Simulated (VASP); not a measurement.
The system is AlP.

```
P Al
1.0
     0.00000    2.57011    2.57011
     2.57011    0.00000    2.57011
     2.57011    2.57011    0.00000
P Al
1 1
Direct
  0.50000 0.50000 0.50000
  0.00000 0.00000 0.00000
```

The cell was built by a generator and needn't be a form met in nature.

Base run:

* Program: VASP 6.6.1
* Functional: PBE
* Potentials or basis: VASP PAW PBE potentials, release 64 (P, Al)
* Cutoff: 520 eV
* k mesh: 6 × 6 × 6
* Occupations: methfessel-paxton, width 0.025 eV
* Spin: no spin polarisation

Its results: band gap on the k mesh none (metal or under the smearing width); pressure -3.4 GPa.

Q: The run is repeated on the same cell with these changes: k mesh from 6 × 6 × 6 to 6 × 6 × 6, shifted; occupations from methfessel-paxton, width 0.025 eV to fermi-dirac, width 0.0507 eV. What comes out?

A: Band gap on the k mesh none (metal or under the smearing width); pressure -4.0 GPa.

Run times: two timed runs behind this (PBE single point; inputs of 2 atoms) took 12 s of wall time each, on one MPI rank of Intel Xeon Platinum 8559C (Emerald Rapids). Launch command: `mpirun -np 1 vasp_std > vasp.out`. The hosts were shared, so the times are rough.
